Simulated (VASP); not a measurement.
**BaO (strained rocksalt): a r²SCAN single-point calculation in VASP**

INCAR

```
LCHARG = .FALSE.
ALGO = Normal
ISIF = 2
NELM = 120
SIGMA = 0.01
IBRION = -1
EDIFF = 1E-7
LREAL = .FALSE.
ISMEAR = 0
LASPH = .TRUE.
NBANDS = 15
ENCUT = 520
METAGGA = R2SCAN
NSW = 0
LWAVE = .FALSE.
PREC = Accurate
```

KPOINTS

```
KPOINTS created by Atomic Simulation Environment
0
Gamma
8 8 8
0 0 0
```

KPOINTS_OPT

```
special points
8
Reciprocal
0.0000000000 0.0000000000 0.0000000000 1
0.5000000000 0.0000000000 0.5000000000 1
0.6250000000 0.2500000000 0.6250000000 1
0.3750000000 0.3750000000 0.7500000000 1
0.5000000000 0.5000000000 0.5000000000 1
0.5000000000 0.2500000000 0.7500000000 1
-0.0026040000 0.4973960000 -0.5000000000 1
0.0000000000 0.5000000000 0.5000000000 1
```

POSCAR

```
Ba O
 1.0000000000000000
     0.1362055586000000    2.7972705328999998    2.7972705328999998
     2.7972705328999998    0.1362055586000000    2.7972705328999998
     2.7972705328999998    2.7972705328999998    0.1362055586000000
 Ba  O
   1   1
Cartesian
  0.0000000000000000  0.0000000000000000  0.0000000000000000
  2.8653733122000005  2.8653733122000005  2.8653733122000005
```

VASP ran with the recommended PBE PAW datasets (16 valence electrons in the cell).

Command

```
mpirun -np 1 vasp_std
```

From OUTCAR

```
k-points           NKPTS =     65   k-points in BZ     NKDIM =     65   number of bands    NBANDS=     15

   NELECT =      16.0000    total number of electrons

   dimension x,y,z NGX =    30 NGY =   30 NGZ =   30
   dimension x,y,z NGXF=    60 NGYF=   60 NGZF=   60

  energy-cutoff  :      520.00
  volume of cell :       40.58
      direct lattice vectors                 reciprocal lattice vectors
     0.136205559  2.797270533  2.797270533    -0.192360487  0.183428910  0.183428910
     2.797270533  0.136205559  2.797270533     0.183428910 -0.192360487  0.183428910
     2.797270533  2.797270533  0.136205559     0.183428910  0.183428910 -0.192360487

 k-points in reciprocal lattice and weights: KPOINTS created by Atomic Simulation Env
   0.00000000  0.00000000  0.00000000       0.002
   0.12500000  0.00000000 -0.00000000       0.012
   0.25000000  0.00000000 -0.00000000       0.012
   0.37500000  0.00000000  0.00000000       0.012
   0.50000000  0.00000000 -0.00000000       0.006
   0.12500000  0.12500000  0.00000000       0.012
   0.25000000  0.12500000  0.00000000       0.023
   0.37500000  0.12500000  0.00000000       0.023
   ...

 E-fermi :   2.1141

 k-point     1 :       0.0000    0.0000    0.0000
  band No.  band energies     occupation
      1     -24.7506      2.00000
      2     -14.1261      2.00000
      3      -8.8140      2.00000
      4      -8.6676      2.00000
      5      -8.6676      2.00000
      6       1.4815      2.00000
      7       1.5370      2.00000
      8       1.5370      2.00000
      9       6.1503      0.00000
     10       6.7092      0.00000
     11       7.3170      0.00000
     12       7.3170      0.00000
     13       9.7088      0.00000
     14       9.7088      0.00000
     15      12.4583      0.00000

 k-point     2 :       0.1250    0.0000   -0.0000
  band No.  band energies     occupation
      1     -24.7009      2.00000
      2     -14.2379      2.00000
      3      -8.8098      2.00000
      4      -8.7565      2.00000
      5      -8.7018      2.00000
      6       1.1984      2.00000
      7       1.2364      2.00000
      8       1.3361      2.00000
      9       6.7030      0.00000
     10       6.9838      0.00000
     11       7.2744      0.00000
     12       7.6818      0.00000
     13      10.1154      0.00000
     14      10.1258      0.00000
     15      13.6269      0.00000

 k-point     3 :       0.2500    0.0000   -0.0000
  band No.  band energies     occupation
      1     -24.5769      2.00000
      2     -14.5137      2.00000
      3      -8.9626      2.00000
      4      -8.7900      2.00000
      5      -8.7822      2.00000
      6       0.5470      2.00000
      7       0.7037      2.00000
      8       0.9058      2.00000
      9       6.8312      0.00000
     10       7.7819      0.00000
     11       8.6661      0.00000
     12       8.7347      0.00000
     13      11.1335      0.00000
     14      11.1747      0.00000
     15      16.0265      0.00000

 k-point     4 :       0.3750    0.0000    0.0000
  band No.  band energies     occupation
      1     -24.4470      2.00000
      2     -14.7979      2.00000
      3      -9.1391      2.00000
      4      -8.8597      2.00000
      5      -8.7773      2.00000
      6       0.0037      2.00000
      7       0.2463      2.00000
      8       0.5319      2.00000
      9       7.0388      0.00000
     10       8.9652      0.00000
     11       9.8494      0.00000
     12      10.3840      0.00000
     13      12.3843      0.00000
     14      12.5487      0.00000
     15      16.7986      0.00000

 k-point     5 :       0.5000    0.0000   -0.0000
  band No.  band energies     occupation
      1     -24.3913      2.00000
      2     -14.9181      2.00000
      3      -9.2061      2.00000
      4      -8.8911      2.00000
      5      -8.7723      2.00000
      6      -0.2015      2.00000
      7       0.0727      2.00000
      8       0.3896      2.00000
      9       7.2271      0.00000
     10       9.5415      0.00000
     11      10.4055      0.00000
     12      11.0672      0.00000
     13      13.3234      0.00000
     14      13.6154      0.00000
     15      15.8805      0.00000

 k-point     6 :       0.1250    0.1250    0.0000
  band No.  band energies     occupation
      1     -24.6891      2.00000
      2     -14.2623      2.00000
      3      -8.8773      2.00000
      4      -8.7658      2.00000
      5      -8.6839      2.00000
      6       0.8092      2.00000
      7       1.4831      2.00000
      8       1.5164      2.00000
      9       6.2367      0.00000
     10       7.0717      0.00000
     11       7.5428      0.00000
     12       7.9855      0.00000
     13       9.9361      0.00000
     14      10.5465      0.00000
     15      13.8202      0.00000

 k-point     7 :       0.2500    0.1250    0.0000
  band No.  band energies     occupation
      1     -24.5942      2.00000
      2     -14.4431      2.00000
      3      -9.0082      2.00000
      4      -8.8838      2.00000
      5      -8.7650      2.00000
      6       0.4374      2.00000
      7       1.1869      2.00000
      8       1.3065      2.00000
      9       6.1276      0.00000
     10       7.7695      0.00000
     11       8.3506      0.00000
     12       8.9312      0.00000
     13      10.5600      0.00000
     14      11.3990      0.00000
     15      15.7290      0.00000

 k-point     8 :       0.3750    0.1250    0.0000
  band No.  band energies     occupation
      1     -24.4671      2.00000
      2     -14.6835      2.00000
      3      -9.1813      2.00000
      4      -8.9827      2.00000
      5      -8.8814      2.00000
      6       0.2804      2.00000
      7       0.6248      2.00000
      8       0.8668      2.00000
      9       6.6343      0.00000
     10       8.4026      0.00000
     11       9.4972      0.00000
     12      10.3658      0.00000
     13      11.8760      0.00000
     14      12.3477      0.00000
     15      16.9449      0.00000

 k-point     9 :       0.5000    0.1250   -0.0000
  band No.  band energies     occupation
      1     -24.3828      2.00000
      2     -14.8420      2.00000
      3      -9.2804      2.00000
      4      -9.0926      2.00000
      5      -8.8899      2.00000
      6       0.1041      2.00000
      7       0.3487      2.00000
      8       0.5937      2.00000
      9       7.2683      0.00000
     10       8.8051      0.00000
     11      10.0012      0.00000
     12      11.4019      0.00000
     13      13.1431      0.00000
     14      13.5053      0.00000
     15      16.1910      0.00000

 k-point    10 :      -0.3750    0.1250   -0.0000
  band No.  band energies     occupation
      1     -24.3959      2.00000
      2     -14.8161      2.00000
      3      -9.2610      2.00000
      4      -9.1071      2.00000
      5      -8.8327      2.00000
      6      -0.0081      2.00000
      7       0.2360      2.00000
      8       0.8579      2.00000
      9       7.0868      0.00000
     10       9.1955      0.00000
     11       9.4031      0.00000
     12      11.0311      0.00000
     13      12.7402      0.00000
     14      13.7886      0.00000
     15      16.3517      0.00000

 k-point    11 :      -0.2500    0.1250    0.0000
  band No.  band energies     occupation
      1     -24.4977      2.00000
      2     -14.6222      2.00000
      3      -9.1249      2.00000
      4      -9.0036      2.00000
      5      -8.7692      2.00000
      6       0.2159      2.00000
      7       0.3731      2.00000
      8       1.2627      2.00000
      9       6.6368      0.00000
     10       8.1769      0.00000
     11       8.8077      0.00000
     12       9.9929      0.00000
     13      11.8778      0.00000
     14      11.9541      0.00000
     15      17.2639      0.00000

 k-point    12 :      -0.1250    0.1250    0.0000
  band No.  band energies     occupation
      1     -24.6235      2.00000
      2     -14.3832      2.00000
      3      -8.9241      2.00000
      4      -8.8486      2.00000
      5      -8.7398      2.00000
      6       0.6882      2.00000
      7       0.7767      2.00000
      8       1.4836      2.00000
      9       6.6305      0.00000
     10       7.2178      0.00000
     11       7.8028      0.00000
     12       8.7543      0.00000
     13      10.5337      0.00000
     14      10.9143      0.00000
     15      15.2328      0.00000

 k-point    13 :       0.2500    0.2500    0.0000
  band No.  band energies     occupation
      1     -24.5403      2.00000
      2     -14.4539      2.00000
      3      -9.2022      2.00000
      4      -8.9952      2.00000
      5      -8.9780      2.00000
      6       0.4690      2.00000
      7       1.5301      2.00000
      8       1.5537      2.00000
      9       5.1966      0.00000
     10       8.0777      0.00000
     11       9.2170      0.00000
     12       9.6666      0.00000
     13      10.5436      0.00000
     14      11.7536      0.00000
     15      16.7974      0.00000

 ...

  Total        1.4723515      1.4723515      1.4723515     -0.4875039     -0.4875039     -0.4875039
  in kB       58.1299475     58.1299475     58.1299475    -19.2471532    -19.2471532    -19.2471532
  external PRESSURE =      58.1299475 kB  Pullay stress =       0.0000000 kB

 POSITION                                       TOTAL-FORCE (eV/Angst)
 -----------------------------------------------------------------------------------
      0.00000      0.00000      0.00000        -0.000000     -0.000000      0.000000
      2.86537      2.86537      2.86537         0.000000      0.000000     -0.000000
 -----------------------------------------------------------------------------------
    total drift:                                0.000000      0.000000      0.000000

  FREE ENERGIE OF THE ION-ELECTRON SYSTEM (eV)
  ---------------------------------------------------
  free  energy   TOTEN  =       -37.7394673464 eV

  energy  without entropy=      -37.7394673464  energy(sigma->0) =      -37.73946735
```

The gap between bands v and c is 2.14 eV and the least direct gap is 2.14 eV. The pressure is 5.8 GPa.

Band v is the last that the valence electrons fill when counted band by band, and c is the next.

The run took about 2.3 min on one core of a shared host (Intel Xeon Platinum 8488C) and held 0.2 GiB at most.
